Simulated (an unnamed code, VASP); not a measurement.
## Mn in VASP and in the unnamed code

```
Mn
1.0
    -1.39088    1.39088    1.39088
     1.39088   -1.39088    1.39088
     1.39088    1.39088   -1.39088
Mn
1
Direct
  0.00000 0.00000 0.00000
```

Alike in both runs: task single point; functional BLYP; k mesh 18 × 18 × 18; occupations fermi-dirac, width 0.1 eV; no spin polarisation.

|  | VASP | unnamed code |
| --- | --- | --- |
| version | VASP 6.6.1 | unnamed code |
| potentials or method | VASP PAW PBE potentials, release 64 (Mn_pv) | plane waves (420 eV) with PAW, scalar-relativistic |
| plane-wave cutoff (eV) | 520 | 420 |
| valence electrons in the cell | 13 | 15 |

VASP gave:

```
pressure (GPa) : 11.2
```

Task: Estimate the unnamed code's values.

Result: Pressure (GPa): 11.0.

The two sets of potentials don't hold the same shells in valence.

Caveats: the PAW data sets were made with another functional, which shifts forces and pressure a little (VASP); the run has no spin polarisation. Spin polarisation is off, so any magnetic state and its effect on volume and gap are missing.

Cost of the runs:

- unnamed code: 1.1 s of wall time on 2 threads of an Arm Neoverse V1.

Each run was timed once on a shared host, so it is rough. A time includes anything else that the run computed. The unnamed code was a development build. These times show the scale of the cost.
